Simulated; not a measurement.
# Formation energy of MnAgO2 in the delafossite structure

Computed with an electronic-structure code (plane waves, PAW, 420 eV cutoff): PBEsol, scalar-relativistic, collinear spin, Γ-centred 12×12×12 mesh, 0.05 eV Gaussian smearing. The datasets are the program's generated set soft_2.

The structure was built from a prototype; whether the compound forms in it isn't claimed.

Symmetry: R-3m, No. 166, trigonal system. Conventional cell: a = 2.823 Å, b = 2.823 Å, c = 19.525 Å, α = 90.00°, β = 90.00°, γ = 120.00°. Ag (site symmetry -3m) has 2 O at 2.23 Å as nearest neighbours. Around Mn (site symmetry -3m) lie 6 O at 1.92 Å. O (site symmetry 3m) has 3 Mn at 1.92 Å as nearest neighbours. (Neighbours are counted to 15 % beyond the shortest distance.)

The elements were computed in their standard states (gases as isolated molecules) with the same datasets, cutoff and functional. The compound's run is ferromagnetic, with site spin moments Mn 1.99 μB. Total energies depend on the potentials used, so only differences within one code and one set of settings carry meaning.

Energy of the relaxed cell (4 atoms, smearing extrapolated to zero): -12512.149 eV. Elements, in eV/atom: Ag -7522.250, Mn -3868.825, O -558.283.

Q: What is the formation energy?

A: [-12512.149 − (1 × -7522.250 + 1 × -3868.825 + 2 × -558.283)] / 4 = -1.13 eV/atom, or -109 kJ per mole of atoms.

The value is for 0 K, without zero-point energy and without any correction for the binding of gas molecules. Uncorrected semilocal values for oxides, chalcogenides and halides often miss by tenths of an eV an atom. A negative value shows stability against the elements alone, not against other compounds or structures.

The run wasn't fully tested for a lower electronic state. Site moments are of spin, integrated over atomic spheres. Only parallel moments were tried, so the real magnetic order may be another.

The run behind this (4 atoms in its input, 2 SCF iterations) took 48 s (wall time) on 4 threads (processor not recorded). The program was a development build.
